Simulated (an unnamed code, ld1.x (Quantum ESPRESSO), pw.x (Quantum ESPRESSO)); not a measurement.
**From atom to crystal: RRKJ potential for manganese**

```
Element                 : Mn (Z = 25)
Generator               : ld1.x (Quantum ESPRESSO) 7.5
Type                    : norm-conserving RRKJ (Kleinman–Bylander form)
Functional              : PBEsol
Relativity              : scalar-relativistic
Frozen core             : [Ar]
Valence charge          : 7
Reference configuration : 3d5 4s2 4p0
Partial waves           : 4s (bound): rc 3.42 bohr; 4p (bound, empty): rc 3.14 bohr; 3d (bound): rc 1.60 bohr
Local potential         : all-electron potential smoothed inside 2.58 bohr (lloc = -1)
Core correction         : Bessel-smoothed model core, default radius (core density twice the valence density)
rho0                    : 0.005
```

Atomic tests: cutoffs needed: 70 Ry and 90 Ry (the cutoffs (Ry, on a coarse ladder) from which the occupation-weighted sum of valence levels, in a spherical-Bessel basis at the reference potential, stays within 10 and 1 mRy of its value at 400 Ry); ghost test: no extra level below or beside the all-electron valence levels (s, p, d, f tested) (spherical-Bessel basis up to 400 Ry, 20 bohr box); configuration tests: 1 of 7 tests not solved or not reliable.

Crystal test: bcc Mn in pw.x 7.5, no spin, 17³ k-points, Fermi–Dirac smearing 0.01 Ry, cutoffs 110/440 Ry. The reference is all-electron LAPW (unnamed code) with the same functional, mesh and smearing; V0 and B0 come from Birch–Murnaghan fits to the pressures at five volumes. Errors are pseudo minus all-electron; Δ is the rms difference of the E(V) curves that follow from these fits, minima aligned, over ±6 % about the mean V0. Mesh and smearing are coarse, so the numbers serve the comparison and aren't converged zero-temperature values; the lattice is a test structure that the element need not adopt. Spin polarisation and strong correlation are left out, which matters for this element.

```json
{"V (Å³/atom)": "9.888", "P all-electron (GPa)": "18.00", "P pseudo (GPa)": "24.05"}
{"V (Å³/atom)": "10.148", "P all-electron (GPa)": "8.65", "P pseudo (GPa)": "14.16"}
{"V (Å³/atom)": "10.408", "P all-electron (GPa)": "0.50", "P pseudo (GPa)": "5.53"}
{"V (Å³/atom)": "10.668", "P all-electron (GPa)": "-6.62", "P pseudo (GPa)": "-2.04"}
{"V (Å³/atom)": "10.928", "P all-electron (GPa)": "-12.82", "P pseudo (GPa)": "-8.64"}
```

All-electron: a0 = 2.752 Å (V0 = 10.43 Å³/atom), B0 = 302.1 GPa.

Pseudopotential: mean pressure error (GPa): +5.07; a0 (Å): 2.767; a0 error (%): +0.54; B0 error (%): -1.2; Δ (meV/atom): 11.2. The largest radius (3.42 bohr) exceeds half the bond length (2.25 bohr), so the spheres overlap, which is one possible source of error among others. This is a poor potential for the solid. Atomic configuration tests: 1 of 7 tests not solved or not reliable.

**Question.** At the middle volume, how do free energy and pressure move when the wave cutoff is lowered (ecutrho kept at four times it)?

**Answer.**

| cutoff (Ry) | shift of F (meV/atom) | shift of P (GPa) |
| --- | --- | --- |
| 50 | +3071.6 | -300.30 |
| 66 | +60.3 | -9.64 |
| 88 | +14.3 | -1.55 |

The run at the middle volume (165 k-points, 6 iterations) took about 12 s on one core of a shared host (Neoverse-V2, 96 threads, 742 GiB, load 54).
